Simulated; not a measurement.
Input

```yaml
crystal:
  lattice:
    - [2.8539951987, 0.0, 0.0]
    - [0.0, 2.8539951987, 0.0]
    - [0.0, 0.0, 4.0289053889]
  atoms:
    - { symbol: Pd, position: [1.0, 0.0, 0.0], spin: 0.3 }
    - { symbol: Pd, position: [0.5, 0.5, 0.5], spin: 0.3 }
hamiltonian:
  xc: rpbe
  pseudopotentials:
    kind: paw
    paw:
      Pd: "pseudopotentials/Pd.paw"
basis:
  ecutwfc: 420
  fft_grid_basis: typed
kpoints:
  mp_grid: { grid: [18, 18, 13], shift: [0, 0, 0] }
magnetization:
  spin_polarized: true
scf:
  occupations: { method: fermi_dirac, width: 0.05 }
output:
  stress: true
```

Terminal output

```
Engine: dft, x86_64-unknown-linux-gnu
Pseudopotentials: kind: paw
Pseudopotential: Pd, paw, valence charge 18, recommended cutoff 420 eV (normal) 
Functional definition: RPBE
  parameter kappa = 0.804
  parameter beta = 0.06672455060314922
  exchange = rpbe_x(kappa = kappa, mu = beta*pi^2/3)
  correlation = pbe_c(beta = beta)
Crystal: 2 atoms, lattice volume = 32.817 Å³
Basis set: ecut = 420 eV, 657 PW (Γ)
Bands: 23, of which v1, the nominal top of the filled ones, is band 18 counted from 1 (17 counted from 0)
Symmetry: 32 space group operations
Space group: I4/mmm (ITA 139), of the structure as read, at distance tolerance 3.2e-5 Å
Magnetic group: BNS 139.531 (UNI 1191), of the structure as read, at distance tolerance 3.2e-5 Å
k-points: 385 of 4212
Non-local potential: Pd, projectors of the file, l = 0: 2, l = 1: 2, l = 2: 2, l = 3: 1
PAW form: soft (Blöchl's): semilocal exchange-correlation on the pseudo side does not see the compensation charge
PAW frozen core: Pd, regenerated for the run's functional, and the local potential with it (the file was generated under x = pbe(κ = 0.804, μ = 0.2195149727645171), c = pbe(β = 0.06672455060314922))
PAW one-centre angular grid: Pd, 590 points (default); XC on 64 Gauss nodes
Initial density: superposition of atomic densities (chi_scale 0.1, normalization cell)
Starting moments: Σ|m| = 0.6 μB on 2 of 2 sites
Initial wavefunctions: pseudopotential atomic-orbital guess
Functional: x = rpbe, c = pbe(β = 0.06672455060314922)
SCF iter   1: F=—  HF=-13962.796691 eV  |F-HF|=—  |Δ(HF+E_count)|=         —  Δρ=7.28e-2 (↑7.28e-2 ↓6.89e-2)  dr2=6.93e0  dr2_m=6.28e-3  M=0.503 μB ∫|m|=0.511 μB  β_m=0.30  ethr=3.10e-3  ⟨swp⟩=5.3  Hψ=72794  notcnv=0
spin=Collinear: Kerker preconditioning applied to the charge; magnetization (m = ρ↑ − ρ↓) channel mixes plain (no charge-response kernel on spin).
SCF iter   2: F=—  HF=-13961.643881 eV  |F-HF|=—  |Δ(HF+E_count)|=    1.15e0  Δρ=4.10e-2 (↑4.10e-2 ↓3.99e-2)  dr2=2.27e0  dr2_m=3.08e-3  M=0.498 μB ∫|m|=0.516 μB  β_m=0.30  ethr=3.10e-3  ⟨swp⟩=2.3  Hψ=35003  notcnv=0  defer=223
spin-set hold released at iteration 2 (site moments show no strong build): the magnetisation degrees of freedom join the quasi-Newton model from the next iteration; the mixer history was kept
SCF iter   3: F=—  HF=-13961.128984 eV  |F-HF|=—  |Δ(HF+E_count)|=   5.15e-1  Δρ=1.54e-2 (↑1.27e-2 ↓1.54e-2)  dr2=1.10e-1  dr2_m=1.43e-3  M=0.508 μB ∫|m|=0.531 μB  β_m=0.30  ethr=3.10e-3  ⟨swp⟩=2.0  Hψ=28701  notcnv=0  defer=223
SCF iter   4: F=—  HF=-13961.140102 eV  |F-HF|=—  |Δ(HF+E_count)|=   1.11e-2  Δρ=3.56e-3 (↑3.56e-3 ↓3.37e-3)  dr2=4.62e-3  dr2_m=1.95e-3  M=0.526 μB ∫|m|=0.546 μB  β_m=0.65  ethr=3.04e-4  ⟨swp⟩=2.0  Hψ=39734  notcnv=0  defer=288
SCF iter   5: F=—  HF=-13961.144136 eV  |F-HF|=—  |Δ(HF+E_count)|=   4.03e-3  Δρ=1.77e-3 (↑1.77e-3 ↓1.69e-3)  dr2=1.23e-3  dr2_m=3.86e-4  M=0.535 μB ∫|m|=0.565 μB  β_m=0.82  ethr=1.28e-5  ⟨swp⟩=2.3  Hψ=27110  notcnv=0  defer=288
SCF iter   6: F=—  HF=-13961.145918 eV  |F-HF|=—  |Δ(HF+E_count)|=   1.78e-3  Δρ=1.02e-3 (↑9.66e-4 ↓1.02e-3)  dr2=8.41e-5  dr2_m=2.73e-4  M=0.561 μB ∫|m|=0.602 μB  β_m=0.91  ethr=3.43e-6  ⟨swp⟩=2.3  Hψ=27746  notcnv=0  defer=288
SCF iter   7: F=—  HF=-13961.146276 eV  |F-HF|=—  |Δ(HF+E_count)|=   3.58e-4  Δρ=8.03e-4 (↑8.03e-4 ↓6.30e-4)  dr2=1.02e-5  dr2_m=1.53e-4  M=0.604 μB ∫|m|=0.650 μB  β_m=0.96  ethr=2.34e-7  ⟨swp⟩=2.5  Hψ=30048  notcnv=0  defer=288
SCF iter   8: F=—  HF=-13961.146503 eV  |F-HF|=—  |Δ(HF+E_count)|=   2.27e-4  Δρ=1.83e-4 (↑1.14e-4 ↓1.83e-4)  dr2=2.10e-5  dr2_m=1.45e-6  M=0.667 μB ∫|m|=0.722 μB  β_m=0.98  ethr=2.83e-8  ⟨swp⟩=2.6  Hψ=33711  notcnv=0  defer=288
SCF iter   9: F=—  HF=-13961.146508 eV  |F-HF|=—  |Δ(HF+E_count)|=   5.05e-6  Δρ=8.38e-5 (↑8.38e-5 ↓8.38e-5)  dr2=3.41e-7  dr2_m=2.00e-6  M=0.666 μB ∫|m|=0.721 μB  β_m=0.99  ethr=2.83e-8  ⟨swp⟩=2.0  Hψ=25655  notcnv=0  defer=288
SCF iter  10: F=—  HF=-13961.146510 eV  |F-HF|=—  |Δ(HF+E_count)|=   2.36e-6  Δρ=3.30e-5 (↑3.24e-5 ↓3.30e-5)  dr2=1.08e-8  dr2_m=3.17e-7  M=0.674 μB ∫|m|=0.731 μB  β_m=0.99  ethr=2.78e-10  ⟨swp⟩=4.3  Hψ=57469  notcnv=0
SCF iter  11: F=—  HF=-13961.146511 eV  |F-HF|=—  |Δ(HF+E_count)|=   3.64e-7  Δρ=3.63e-6 (↑3.63e-6 ↓2.99e-6)  dr2=8.25e-10  dr2_m=2.99e-9  M=0.672 μB ∫|m|=0.728 μB  β_m=1.00  ethr=3.01e-11  ⟨swp⟩=4.0  Hψ=55637  notcnv=0
SCF iter  12: F=-13961.146511 eV  HF=-13961.146511 eV  |F-HF|=1.60e-10  |Δ(HF+E_count)|=   3.13e-9  Δρ=1.25e-6 (↑1.25e-6 ↓1.19e-6)  dr2=4.90e-11  dr2_m=4.25e-10  M=0.672 μB ∫|m|=0.728 μB  ethr=2.29e-12  ⟨swp⟩=2.5  Hψ=36024  notcnv=0
SCF 1 converged in 12 iterations: F = -13961.146511 eV  dr2 = 4.90e-11
SCF converged after 12 iterations
Magnetization: 0.6721 μB (18.3360 up, 17.6640 down)
Absolute magnetization: 0.7285 μB (∫|ρ↑−ρ↓|, with the PAW one-centre terms)
Spin contamination: 0.0025 ħ² per cell (⟨S²⟩ above its minimum at these occupations)
Per-site moments (μB) at R_I (Å): [(0.3489528869768939, 1.176215664170608), (0.3489528869768938, 1.176215664170608)]
Free energy (F): -13961.146511 eV
Harris-Foulkes:  -13961.146511 eV  (|F-HF|=1.60e-10)
Internal energy: -13961.112900 eV  (E = F + TS)
E sigma→0 (E₀):  -13961.129705 eV
Entropy (-TS):   -0.033611 eV (-16.806 meV/atom)
Fermi energy:    17.270400 eV
--- Per-component energies (eV) ---
  E_band       = -352.466747
  E_kinetic    = 1024.216670
  E_local      = -3795.657532  (includes V_loc(G=0)·N_el)
  E_nonlocal   = 433.255150
  E_hartree    = 1532.231440
  E_xc         = -336.146715
  E_vxc        = -420.839766  (∫ρ·V_xc dr)
  E_paw        = -7515.872817  (= ΣΔE_a)
  E_vpaw       = -657.904365  (= ΣTr[D̂ρ^β])
  E_aug_tail   = 0.000317  (compensation charges beyond the density's cutoff)
  E_ewald      = -5302.921730
  E_core_change = -0.217683  (= ΣΔE_core)
  E_smearing   = -0.033611  (= −TS)
  E_closure    = -0.000000  (closes the sum)
  Σ components = -13961.146511   (vs F -13961.146511, Δ=0.00e0)
--- Stress (GPa, compression-positive) ---
       -5.017962      -0.000000       0.000000
       -0.000000      -5.017962      -0.000000
        0.000000      -0.000000      -4.960440
  P = ⅓ Tr σ = -4.9988 GPa (-49.988 kbar)
```

Timing: the RPBE equation of state behind this (2 atoms in its input) took 42 s (wall time) on one thread (processor not recorded). The program was a development build.
